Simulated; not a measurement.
Crystal: CrN.

```
CELL_PARAMETERS angstrom
2.60648 0.00000 0.00000
0.00000 2.60648 0.00000
0.00000 0.00000 2.60648
ATOMIC_POSITIONS crystal
Cr 0.00000 0.00000 0.00000
N 0.50000 0.50000 0.50000
```

The cell comes from a database or a generator and needn't be the stable form of this composition.

Base run:

- Program: an electronic-structure code
- Functional: PBE
- Potentials or basis: built-in PAW
- Cutoff: 420 eV
- Density cutoff: 1680 eV
- k mesh: 10 × 10 × 10
- Occupations: fermi-dirac, width 0.05 eV
- Spin: collinear spin, ferromagnetic start
- Starting moments: [3.0, 0.0] μB
- Hubbard terms: Cr d U = 3 eV

Its results: band gap on the k mesh none (metal or under the smearing width); pressure 20.3 GPa; net moment 3.00 μB per cell; site moments Cr +3.09; N -0.56 μB.

The run is repeated on the same cell with these changes: hubbard terms from Cr d U = 3 eV to none; hubbard projectors from ortho-atomic (the default) to none. What comes out?

Band gap on the k mesh none (metal or under the smearing width); pressure -27.1 GPa; net moment 1.08 μB per cell; site moments Cr +1.15; N -0.21 μB.

Caveats: a cell with one magnetic atom can't hold antiferromagnetic order, which such compounds often take; the magnetic or orbital state may not be the lowest (some runs).

Not every run made on this cell is shown here.

Wall time of the runs with 2 atoms in the input: PBE band structure, 4.6 s; PBE+U band structure, 5.1 s. They ran on 2 threads of Arm Neoverse N1. Launch command: `dft run input.yaml --threads 2 --pin off --max-ram 5632MiB --backend cpu --events-out ev --progress --plain --runs-dir out`. This isn't a like-for-like benchmark. The hosts were shared, so the times are rough. The program was a development build.
